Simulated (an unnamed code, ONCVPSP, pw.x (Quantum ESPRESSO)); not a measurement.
**What a changed setting does to a pw.x run (bcc Zr)**

Potential: optimised norm-conserving Vanderbilt (ONCV), ONCVPSP 4.0.1.1 (patched build), LDA (Perdew-Wang 92); core [Ar] 3d10, reference 4s2 4p6 4d2 5s2; waves: 4s+5s: rc 2.16 bohr, ncon 3, nbas 7, qcut 5.6 1/bohr, 2 projectors; 4p: rc 2.60 bohr, ncon 4, nbas 7, qcut 5.9 1/bohr, 2 projectors, debl 3.6 Ha; 4d: rc 2.16 bohr, ncon 5, nbas 10, qcut 7.2 1/bohr, local; local part: the d channel; core correction: polynomial model core, fcfact 0.15.

The reference run (k-mesh 13³, cutoffs 50/200 Ry, Fermi–Dirac 0.01 Ry, mixing_beta 0.4, conv_thr 1e-9, no spin) gives -0.20 GPa at 21.346 Å³/atom, where all-electron LAPW gives -0.43 GPa. This run, with its own iteration cap, changes tot_charge to 3, a wrong or extreme entry chosen on purpose.

```
&control
  calculation='scf', prefix='x', pseudo_dir='./', outdir='./tmp', tstress=.true., disk_io='none'
/
&system
  ibrav=0, nat=1, ntyp=1, ecutwfc=50, ecutrho=200, nbnd=14,
  occupations='smearing', smearing='fd', degauss=0.01, tot_charge=3
/
&electrons
  conv_thr=1e-09, mixing_beta=0.4, electron_maxstep=70
/
ATOMIC_SPECIES
Zr 1.0 Zr.UPF
CELL_PARAMETERS angstrom
  -1.74750665 1.74750665 1.74750665
  1.74750665 -1.74750665 1.74750665
  1.74750665 1.74750665 -1.74750665
ATOMIC_POSITIONS crystal
Zr 0.0000 0.0000 0.0000
K_POINTS automatic
13 13 13 0 0 0
```

```bash
pw.x < Zr.scf.in > Zr.scf.out
```

Problem. How does the run end?

Solution. It converges in 7 iterations; the free energy moves by -43.48 eV/atom and the pressure by -364.97 GPa. The cell is charged against a uniform background, so energy and pressure depend on the zero of the potential and are not those of the crystal.

```
Message from routine setup:
     using ibrav=0 with symmetry is DISCOURAGED, use correct ibrav instead
     lattice parameter (alat)  =       5.7198  a.u.
     unit-cell volume          =     144.0499 (a.u.)^3
     number of electrons       =         9.00
     number of Kohn-Sham states=           14
     kinetic-energy cutoff     =      50.0000  Ry
     charge density cutoff     =     200.0000  Ry
     scf convergence threshold =      1.0E-09
     Exchange-correlation= SLA  PW   NOGX NOGC
     number of k points=    84  Fermi-Dirac smearing, width (Ry)=  0.0100
     iteration #  1     ecut=    50.00 Ry     beta= 0.40
     total energy              =    -107.94918064 Ry
     estimated scf accuracy    <       1.50675377 Ry
     iteration #  2     ecut=    50.00 Ry     beta= 0.40
     total energy              =    -107.93065980 Ry
     estimated scf accuracy    <       0.20078495 Ry
     iteration #  3     ecut=    50.00 Ry     beta= 0.40
     total energy              =    -107.96606885 Ry
     estimated scf accuracy    <       0.00168603 Ry
     iteration #  4     ecut=    50.00 Ry     beta= 0.40
     total energy              =    -107.96609527 Ry
     estimated scf accuracy    <       0.00016263 Ry
     iteration #  5     ecut=    50.00 Ry     beta= 0.40
     total energy              =    -107.96612190 Ry
     estimated scf accuracy    <       0.00000083 Ry
     iteration #  6     ecut=    50.00 Ry     beta= 0.40
     total energy              =    -107.96612204 Ry
     estimated scf accuracy    <       0.00000022 Ry
     iteration #  7     ecut=    50.00 Ry     beta= 0.40
     the Fermi energy is    14.3482 ev
!    total energy              =    -107.96612208 Ry
     estimated scf accuracy    <          4.2E-10 Ry
     smearing contrib. (-TS)   =      -0.00629671 Ry
     The total energy is F=E-TS. E is the sum of the following terms:
     one-electron contribution =     -21.31341249 Ry
     hartree contribution      =      12.97125693 Ry
     xc contribution           =     -20.27173004 Ry
     ewald contribution        =     -79.34593977 Ry
     convergence has been achieved in   7 iterations
          total   stress  (Ry/bohr**3)                   (kbar)     P=    -3651.72
     Message from routine punch:
     Nothing written, as per user request (disk_io='none')
```

The run took about 13 s on one core of a shared host (Neoverse-N1, 64 threads, 124 GiB, load 58).

Quantum ESPRESSO was version 7.5.
